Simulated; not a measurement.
# Al: what a guessed cell relaxes into

The task: take a trial cell of Al to zero force and stress.

Program: an electronic-structure code. Level of theory: DFT PBE, scalar-relativistic, plane waves, PAW. These are calculated values, not measurements.

1 further run of the same task is left out (it didn't finish).

### 1 The structure to begin with

Symmetry: P6/mmm, No. 191, hexagonal system. Conventional cell: a = 5.153 Å, b = 5.153 Å, c = 4.321 Å, α = 90.00°, β = 90.00°, γ = 120.00°. Around Al (site symmetry 6/mmm) lie 18 Al at 2.97 to 3.36 Å. Around Al (site symmetry -6m2) lie 12 Al at 2.62 to 2.97 Å. Al (site symmetry mmm) is surrounded by 8 Al at 2.58 to 2.62 Å.

As a file:

```xyz
6
Lattice="5.1526 0.0000 0.0000 -2.5763 4.4623 0.0000 0.0000 0.0000 4.3210" Properties=species:S:1:pos:R:3 pbc="T T T"
Al    0.0000    0.0000    0.0000
Al    0.0000    2.9749    0.0000
Al    2.5763    1.4874    0.0000
Al    2.5763    0.0000    2.1605
Al    1.2881    2.2311    2.1605
Al   -1.2881    2.2311    2.1605
```

The cell is invented: one element on all sites of the ErRh5 type (P6/mmm, No. 191). Lengths come from tabulated atomic sizes and are only a guess.

### 2 A first look at the guess

input.yaml

```yaml
crystal:
  lattice:
    - [5.15259829, 0.0, 0.0]
    - [-2.57629915, 4.46228102, 0.0]
    - [0.0, 0.0, 4.32101416]
  atoms:
    - { symbol: Al, position: [0.0, 0.0, 0.0] }
    - { symbol: Al, position: [0.33333333, 0.66666667, 0.0] }
    - { symbol: Al, position: [0.66666667, 0.33333333, 0.0] }
    - { symbol: Al, position: [0.5, 0.0, 0.5] }
    - { symbol: Al, position: [0.5, 0.5, 0.5] }
    - { symbol: Al, position: [0.0, 0.5, 0.5] }
basis:
  ecutwfc: 420
kpoints:
  mp_grid: { grid: [6, 6, 4] }
hamiltonian:
  xc: pbe
scf:
  occupations: { method: gaussian, width: 0.1 }
  lower_state_search: "off"
output:
  forces: true
  stress: true
  eigenvalues: true
```

Run with:

```bash
$ dft run input.yaml --threads 1 --pin off --max-ram 2560MiB --backend cpu --events-out ev --progress --plain --runs-dir out
```

Further runs follow: rough relaxation on the coarse mesh; final relaxation.

What does the calculation give? Wanted: conventional cell; volume; energy over the standard state; gap on the mesh.

**Answer**, as computed:

```
                              quantity                                                                       value
symmetry at the end (tolerance 0.05 Å)                                                space group P6/mmm (No. 191)
                     conventional cell  a = 5.324 Å, b = 5.324 Å, c = 4.562 Å, α = 90.00°, β = 90.00°, γ = 120.00°
                                volume                                                               18.67 Å³/atom
        energy over the standard state                                                               +0.23 eV/atom
                       gap on the mesh                                                                none (metal)
```

The space group P6/mmm (No. 191) is kept, and the volume per atom grows by 12.7 % from the first guess. It lies above the element's standard state, so it is metastable at best. No finished test with a distortion of lower symmetry is shown, so the end may be a saddle point.

Wall time of the runs with 6 atoms in the input, where recorded: PBE single point, 2.1 s; PBE cell relaxation (2 runs), 13 to 34 s each. They ran on one thread of Arm Neoverse V1. The times give a sense of scale, and aren't a controlled comparison. The hosts were shared, and the program was a development build.
